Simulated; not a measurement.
Level of theory: DFT PBE, scalar-relativistic, plane waves, PAW. All cells share a 420 eV cutoff and Γ-centred k meshes spaced at most about 0.3 Å⁻¹ (about 0.25 or finer for metals, 2π included). Spin is collinear in cells that carry moments; the others ran without spin or lost their moments.

These are static total energies at zero pressure.

Compare these two cells of Na4AgS3, each relaxed at this level.

A. (parallel moments up to 0.3 μB)

```
CELL_PARAMETERS angstrom
2.27882 1.31568 9.43152
-2.27882 1.31568 9.43152
0.00000 -2.63136 9.43152
ATOMIC_POSITIONS crystal
Na 0.13250 0.13250 0.13250
Na 0.60176 0.60176 0.60176
Na 0.86750 0.86750 0.86750
Na 0.39824 0.39824 0.39824
Ag 0.00000 0.00000 0.00000
S 0.50000 0.50000 0.50000
S 0.71099 0.71099 0.71099
S 0.28901 0.28901 0.28901
```

B. (no moments)

```
CELL_PARAMETERS angstrom
5.29358 0.00000 0.00000
0.00000 5.29358 0.00000
0.00000 0.00000 6.65763
ATOMIC_POSITIONS crystal
Na 0.50000 0.00000 0.22682
Na 0.00000 0.50000 0.77318
Na 0.50000 0.00000 0.77318
Na 0.00000 0.50000 0.22682
Ag 0.50000 0.50000 0.50000
S 0.00000 0.00000 0.34037
S 0.00000 0.00000 0.65963
S 0.50000 0.50000 0.00000
```

**Question.** Which form is favoured at zero pressure, and by what margin per atom?

**Answer.** A is lower, by 100 meV/atom. A has space group R-3m (No. 166), 21.2 Å³/atom and no gap on its mesh; B has space group P4/mmm (No. 123), 23.3 Å³/atom and no gap. Counting S atoms around Ag and Na (those within 1.25 times the shortest such distance or 1.15 times the sum of covalent radii; a plus sign parts nearer from farther groups; the shortest distance is added where it is long for a bond; a slash parts the counts of unlike sites), A has Na 3/5, Ag 6 and B has Na 2+2, Ag 2+8 from 3.3 Å. B holds S–S pairs (shortest 2.13 Å); in A the shortest S–S distance is 3.64 Å. Their magnetic states differ too, which can make part of the margin. The denser one is the lower, and pressure would at first widen the difference. Both come from invented guesses. The lowest form computed isn't among them: it has space group P4/mmm (No. 123), 31.1 Å³/atom and lies 41 meV/atom below the best shown.

In P4/mmm an odd number of electrons in the primitive cell allows no gap without spin; a larger cell or a magnetic state could open one. A magnetic state wasn't ruled out in cells without spin, among them P4/mmm. Another magnetic order may lie lower. Cells relaxed within their symmetry can be saddle points. Some candidate types were left out of the draw beforehand, so a known form may be missing.
